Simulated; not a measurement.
Input

```yaml
crystal:
  lattice:
    - [0.0, 4.1896883929, 4.1896883929]
    - [4.1896883929, 0.0, 4.1896883929]
    - [4.1896883929, 4.1896883929, 0.0]
  atoms:
    - { symbol: Yb, position: [0.125, 0.125, 0.125] }
    - { symbol: Yb, position: [0.875, 0.875, 0.875] }
hamiltonian:
  xc: lda
  pseudopotentials:
    kind: paw
    paw:
      Yb: "pseudopotentials/Yb.paw"
basis:
  ecutwfc: 420
  fft_grid_basis: typed
kpoints:
  mp_grid: { grid: [8, 8, 8], shift: [0, 0, 0] }
magnetization:
  spin_polarized: false
scf:
  occupations: { method: fermi_dirac, width: 0.1 }
  lower_state_search: "off"
output:
  stress: true
  write_density: true
  write_potential: true
  elf: true
  volumetric_format: npy
```

Output

```
Warning: the record states the generating functional pbe (its physics header spells it `PBE`), which answers neither for hamiltonian.xc's functional nor for the lda family's — results may be inconsistent (PPs are generated against a specific XC)
band count auto-derived: 30 (N_el = 48.0; filled up to band 24; 29 by the electrons, moments and atoms)
Engine: dft, aarch64-unknown-linux-gnu
Pseudopotentials: kind: paw
Pseudopotential: Yb, paw, valence charge 24, recommended cutoff 420 eV (normal) 
Functional definition: SPW92
  exchange = slater_x
  correlation = pw_c
Crystal: 2 atoms, lattice volume = 147.087 Å³
Basis set: ecut = 420 eV, 2891 PW (Γ)
Bands: 30, of which v1, the nominal top of the filled ones, is band 24 counted from 1 (23 counted from 0)
Symmetry: 48 space group operations
Space group: Fd-3m (ITA 227), of the structure as read, at distance tolerance 5.3e-5 Å
k-points: 29 of 512
Non-local potential: Yb, projectors of the file, l = 0: 3, l = 1: 2, l = 2: 2, l = 3: 3
PAW form: soft (Blöchl's): semilocal exchange-correlation on the pseudo side does not see the compensation charge
PAW frozen core: Yb, regenerated for the run's functional, and the local potential with it (the file was generated under x = pbe(κ = 0.804, μ = 0.2195149727645171), c = pbe(β = 0.06672455060314922))
PAW one-centre angular grid: Yb, 590 points (default); XC on 64 Gauss nodes
Initial density: superposition of atomic densities (neutral atoms: chi_scale 0, normalization atom), corrected by the library's trained network
Initial wavefunctions: pseudopotential atomic-orbital guess
Functional: x = slater, c = lda
SCF iter   1: F=—  HF=-27118.629579 eV  |F-HF|=—  |Δ(HF+E_count)|=         —  Δρ=1.09e-2  dr2=1.60e-1  ethr=1.77e-3  ⟨swp⟩=5.7  Hψ=3686  notcnv=0
SCF iter   2: F=—  HF=-27122.334787 eV  |F-HF|=—  |Δ(HF+E_count)|=    3.71e0  Δρ=3.18e-1  dr2=1.29e2  ethr=3.33e-4  ⟨swp⟩=6.8  Hψ=9173  notcnv=0  defer=4  recentre
automatic band count: the SCF goes on with 36 bands, as 30 were too few: the levels above may hold too much charge
SCF iter   3: F=—  HF=-27118.618635 eV  |F-HF|=—  |Δ(HF+E_count)|=    3.72e0  Δρ=9.57e-3  dr2=1.25e-1  ethr=3.33e-4  ⟨swp⟩=4.7  Hψ=3900  notcnv=0  defer=9
SCF iter   4: F=—  HF=-27118.612225 eV  |F-HF|=—  |Δ(HF+E_count)|=   6.41e-3  Δρ=8.50e-3  dr2=9.85e-2  ethr=2.61e-4  ⟨swp⟩=1.0  Hψ=1276  notcnv=0  defer=9
SCF iter   5: F=—  HF=-27118.601554 eV  |F-HF|=—  |Δ(HF+E_count)|=   1.07e-2  Δρ=6.13e-3  dr2=5.17e-2  ethr=2.05e-4  ⟨swp⟩=1.0  Hψ=1017  notcnv=0  defer=9
SCF iter   6: F=—  HF=-27118.595413 eV  |F-HF|=—  |Δ(HF+E_count)|=   6.14e-3  Δρ=3.14e-3  dr2=1.37e-2  ethr=1.08e-4  ⟨swp⟩=1.3  Hψ=1028  notcnv=0  defer=9
SCF iter   7: F=—  HF=-27118.594193 eV  |F-HF|=—  |Δ(HF+E_count)|=   1.22e-3  Δρ=1.03e-3  dr2=1.57e-3  ethr=2.85e-5  ⟨swp⟩=1.7  Hψ=1245  notcnv=0  defer=9
SCF iter   8: F=—  HF=-27118.594081 eV  |F-HF|=—  |Δ(HF+E_count)|=   1.12e-4  Δρ=2.84e-4  dr2=8.36e-5  ethr=3.26e-6  ⟨swp⟩=2.2  Hψ=1563  notcnv=0  defer=9
SCF iter   9: F=—  HF=-27118.594077 eV  |F-HF|=—  |Δ(HF+E_count)|=   4.37e-6  Δρ=2.17e-4  dr2=5.72e-5  ethr=1.74e-7  ⟨swp⟩=2.3  Hψ=1596  notcnv=0  defer=9
SCF iter  10: F=—  HF=-27118.594072 eV  |F-HF|=—  |Δ(HF+E_count)|=   4.27e-6  Δρ=2.00e-5  dr2=5.47e-7  ethr=1.19e-7  ⟨swp⟩=2.0  Hψ=1408  notcnv=0  defer=10
SCF iter  11: F=—  HF=-27118.594072 eV  |F-HF|=—  |Δ(HF+E_count)|=   9.22e-8  Δρ=3.19e-5  dr2=1.56e-6  ethr=1.14e-9  ⟨swp⟩=2.1  Hψ=1710  notcnv=0  defer=10
SCF iter  12: F=—  HF=-27118.594072 eV  |F-HF|=—  |Δ(HF+E_count)|=   1.55e-7  Δρ=9.74e-6  dr2=1.33e-7  ethr=1.14e-9  ⟨swp⟩=1.2  Hψ=1047  notcnv=0  defer=10
SCF iter  13: F=-27118.594072 eV  HF=-27118.594072 eV  |F-HF|=1.55e-9  |Δ(HF+E_count)|=   7.74e-9  Δρ=1.28e-6  dr2=2.53e-9  ethr=2.08e-10  ⟨swp⟩=14.7  Hψ=7186  notcnv=0
SCF 1 converged in 13 iterations: F = -27118.594072 eV  dr2 = 2.53e-9
SCF converged after 13 iterations
Free energy (F): -27118.594072 eV
Harris-Foulkes:  -27118.594072 eV  (|F-HF|=1.55e-9)
Internal energy: -27118.446876 eV  (E = F + TS)
E sigma→0 (E₀):  -27118.520474 eV
Entropy (-TS):   -0.147197 eV (-73.598 meV/atom)
Fermi energy:    3.841737 eV
--- Per-component energies (eV) ---
  E_band       = -341.997426
  E_kinetic    = 694.390967
  E_local      = -16138.963312  (includes V_loc(G=0)·N_el)
  E_nonlocal   = 1147.802662
  E_hartree    = 7076.233392
  E_xc         = -313.945031
  E_vxc        = -393.077125  (∫ρ·V_xc dr)
  E_paw        = -14256.294820  (= ΣΔE_a)
  E_vpaw       = 195.374566  (= ΣTr[D̂ρ^β])
  E_aug_tail   = 0.000004  (compensation charges beyond the density's cutoff)
  E_ewald      = -5332.038269
  E_core_change = 4.367531  (= ΣΔE_core)
  E_smearing   = -0.147197  (= −TS)
  E_closure    = 0.000000  (closes the sum)
  Σ components = -27118.594072   (vs F -27118.594072, Δ=0.00e0)
--- Stress (GPa, compression-positive) ---
       -0.362328       0.000000      -0.000000
       -0.000000      -0.362328       0.000000
       -0.000000       0.000000      -0.362328
  P = ⅓ Tr σ = -0.3623 GPa (-3.623 kbar)
--- Band table (eV; the first three rows and the last of 29) ---
  k-point 0: bands = ["-48.2934", "-48.2783", "-20.7972", "-20.7972", "-20.7972", "-20.6787", "-20.6787", "-20.6787", "0.1391", "3.1981", "3.2175", "3.2175", "3.2175", "3.2278", "3.2278", "3.2278", "3.2638", "3.2638", "3.2638", "3.2787", "3.2839", "3.2839", "3.2839", "4.8105", "4.8105", "4.8105", "4.9459", "4.9459", "5.6958", "5.6958", "5.6958", "8.1617", "8.4415", "8.4415", "8.5702", "9.7599"]
  k-point 1: bands = ["-48.2929", "-48.2787", "-20.7989", "-20.7989", "-20.7962", "-20.6799", "-20.6770", "-20.6770", "0.2501", "3.1985", "3.2154", "3.2154", "3.2178", "3.2265", "3.2318", "3.2318", "3.2608", "3.2608", "3.2627", "3.2783", "3.2820", "3.2820", "3.2838", "4.6123", "4.7573", "4.7573", "5.0367", "5.0367", "5.4080", "5.7097", "5.7097", "8.2642", "8.3966", "8.3966", "8.8538", "9.2879"]
  k-point 2: bands = ["-48.2918", "-48.2798", "-20.8029", "-20.8029", "-20.7939", "-20.6828", "-20.6730", "-20.6730", "0.5676", "3.1994", "3.2139", "3.2139", "3.2184", "3.2226", "3.2365", "3.2365", "3.2546", "3.2546", "3.2590", "3.2775", "3.2776", "3.2776", "3.2833", "4.0310", "4.7203", "4.7203", "4.9695", "5.1267", "5.1267", "5.8087", "5.8087", "8.0021", "8.2057", "8.2057", "8.8607", "9.2664"]
  k-point 28: bands = ["-48.2858", "-48.2858", "-20.8194", "-20.8194", "-20.7388", "-20.7388", "-20.6568", "-20.6568", "2.3798", "2.3798", "3.2173", "3.2173", "3.2192", "3.2192", "3.2323", "3.2323", "3.2438", "3.2438", "3.2606", "3.2606", "3.2610", "3.2610", "3.2790", "3.2790", "3.8309", "3.8309", "5.1731", "5.1731", "5.5358", "5.5358", "6.8727", "6.8727", "7.6631", "7.6631", "8.1961", "8.1961"]
```

Launched by

```sh
dft run input.yaml --threads 2 --pin off --max-ram 5120MiB --backend cpu --events-out ev --progress --plain --runs-dir out
```

On 2 threads of Arm Neoverse V1 (shared host) this took about 8 s of wall time and 16 s of CPU time.
